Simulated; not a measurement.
**K3VS4 — electrostatic potentials at the K nuclei**

Cell: a computed structure from the Materials Project (it need not be an observed phase) whose atoms were relaxed with PBE, the cell held.

Space group Pnma (No. 62); a = 9.1511, b = 10.5830, c = 9.2085 Å.

| site | Wyckoff | site symmetry | x | y | z |
| --- | --- | --- | --- | --- | --- |
| K1 | 8d | 1 | 0.0531 | 0.9550 | 0.2077 |
| K2 | 4c | .m. | 0.1381 | 0.2500 | 0.4167 |
| V | 4c | .m. | 0.7833 | 0.7500 | 0.0144 |
| S17 | 8d | 1 | 0.3317 | 0.0819 | 0.0510 |
| S18 | 4c | .m. | 0.1975 | 0.2500 | 0.7520 |
| S22 | 4c | .m. | 0.9997 | 0.2500 | 0.0798 |

One atom of each set is listed.

All values are calculated (DFT, r2SCAN, plane waves and PAW, scalar-relativistic, 500 eV cutoff, Γ-centred 3×3×3 k-points, Fermi–Dirac smearing 0.02 eV), not measured.

The potential at a nucleus is that of all electrons and the other nuclei. A higher potential binds the core electrons more strongly, so differences between sites of one element are the initial-state part of core-level shifts.

Problem. Rank the K sites by the potential at the nucleus, lowest first, and give each against the lowest.
A. K1: 7 S at 3.18–3.46 Å; also 1 K at 3.75 Å
B. K2: 7 S at 3.14–3.73 Å; also 2 K at 3.75 Å, 2 S at 4.20 Å

Solution. A (0.00 V), B (0.45 V).

The run behind this (32 atoms in its input) needed 47 s of wall time on 4 threads of AMD EPYC 9R14 (Zen 4), with a peak memory of 5.5 GiB. Command: `dft run input.yaml --threads 4 --pin off --max-ram 8192MiB --backend cpu --events-out ev --progress --plain --runs-dir out`. The host was shared with other jobs. The program was a development build.
